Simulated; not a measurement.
All numbers below come from DFT PBE, scalar-relativistic, plane waves, PAW. Settings: cutoff 420 eV, Γ-centred meshes spaced at most about 0.3 Å⁻¹, and about 0.25 Å⁻¹ or finer for metals (2π included), Gaussian smearing. No spin polarisation.

Each guess is relaxed in cell and atoms at zero pressure, on a coarse mesh first where it starts far from rest and then on a converged one. The steps can't lower the symmetry of the start, but it can rise. Energies are static (0 K, no zero-point motion).

Two unrelaxed guesses for Si2Sb2Se:

A.

```
CELL_PARAMETERS angstrom
4.67164 0.00000 0.00000
-2.33582 4.04576 0.00000
0.00000 0.00000 7.67234
ATOMIC_POSITIONS crystal
Si 0.66667 0.33333 0.62760
Si 0.33333 0.66667 0.37240
Sb 0.66667 0.33333 0.24992
Sb 0.33333 0.66667 0.75008
Se 0.00000 0.00000 0.00000
```

B.

```
CELL_PARAMETERS angstrom
3.21428 -4.22007 0.00000
3.21428 4.22007 0.00000
0.00000 0.00000 5.36700
ATOMIC_POSITIONS crystal
Si 0.00000 0.00000 0.00000
Si 0.50000 0.50000 0.00000
Sb 0.00000 0.50000 0.00000
Sb 0.50000 0.00000 0.00000
Se 0.50000 0.50000 0.50000
```

Question: Where do they end, and which end is lower?

Answer: A ends lower, by 0.34 eV/atom. A: P-3m1 at 29.0 Å³/atom → P-3m1 at 22.7 Å³/atom; B: Cmmm at 29.1 Å³/atom → P4/mmm at 29.2 Å³/atom. Counting Sb or Si atoms around Se (for each partner element, those within 1.25 times its shortest distance or 1.15 times the sum of covalent radii, where it is the nearest in units of that sum or under 1.3), the end of A has Se 6 and the end of B has Se 2. The end of A holds Si–Si nets (shortest 2.49 Å); in the end of B the shortest Si–Si distance is 3.84 Å. End of A. Conventional cell: a = 3.769 Å, c = 9.234 Å. Si has 3 Si at 2.49 Å, 3 Sb at 2.94 Å and 1 Sb at 3.19 Å; Sb has 3 Si at 2.94 Å, 3 Se at 2.98 Å, 1 Si at 3.19 Å and 6 Sb at 3.77 Å; Se is surrounded by 6 Sb at 2.98 Å. End of B. Conventional cell: a = 5.424 Å, c = 4.960 Å. Si on its first site is surrounded by 4 Sb at 2.71 Å; Sb has 4 Si at 2.71 Å; around Se lie 2 Si at 2.48 Å; 1 more site not described.

Ends held by symmetry can be saddle points. Even the lowest of the cells shown lies +0.22 eV/atom against the elements. These runs have no spin–orbit coupling, which can matter for Sb. Some candidate types were left out of the draw beforehand, so a known form may be missing.
